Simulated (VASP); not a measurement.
Wanted: the native input for a VASP 6.6.1 run.

```
Task                   : single point
Functional             : PBE
Dispersion             : D3(BJ)
Potentials or basis    : VASP PAW PBE potentials, release 64 (Si, Ge_d)
Cutoff                 : 520 eV
k mesh                 : 12 × 12 × 1
Occupations            : gaussian, width 0.1 eV
Spin                   : no spin polarisation
Dipole correction      : yes
Further INCAR settings : ALGO = Fast; EDIFF = 1e-06; NBANDS = 16
```

The structure of SiGe lies in POSCAR:

```
SiGe
1.0
    3.9206508983      0.0000000000      0.0000000000
   -1.9603254491      3.3953832773      0.0000000000
    0.0000000000      0.0000000000     28.0000000000
Si Ge
1 1
Direct
    0.3333333333      0.6666666667      0.5105001754
    0.6666666667      0.3333333333      0.4894998246
```

The cell was built by a generator and needn't be a form met in nature.

One way to write it, as run:

INCAR

```
SYSTEM = SiGe
PREC     = Accurate       ! precision mode
ENCUT    = 520            ! plane-wave cutoff, eV
EDIFF    = 1E-6           ! SCF threshold, eV
ISMEAR   = 0              ! smearing method
SIGMA    = 0.1            ! smearing width, eV
LREAL    = .FALSE.        ! projectors in reciprocal space
LASPH    = .TRUE.         ! aspherical terms in the spheres
NELM     = 100            ! most SCF steps
ALGO     = Fast           ! electronic algorithm
ISIF     = 2              ! what is computed and relaxed
LWAVE    = .FALSE.        ! write WAVECAR
LCHARG   = .FALSE.        ! write CHGCAR
LDIPOL   = .TRUE.       
IDIPOL   = 3            
DIPOL    = 0.5 0.5 0.500
GGA      = PE             ! functional
IVDW     = 12             ! dispersion correction
NBANDS   = 16             ! bands
```

KPOINTS

```
Automatic mesh
0
G
  12 12 1
  0 0 0
```

Potentials or basis: VASP PAW PBE potentials, release 64 (Si, Ge_d).

Command:

```sh
$ cat potpaw_PBE.64/Si/POTCAR potpaw_PBE.64/Ge_d/POTCAR > POTCAR
$ mpirun -np 1 vasp_std > vasp.out
```

Results of the run:

| Item | Value |
| --- | --- |
| Largest force | 0.006 eV/Å |
| Band gap on the k mesh | 0.01 eV, direct |
| Dispersion energy per atom | -0.172 eV |

Run time: 3 min on 1 thread of Intel(R) Xeon(R) 6975P-C (Granite Rapids) (shared host), peak memory 0.49 GiB.
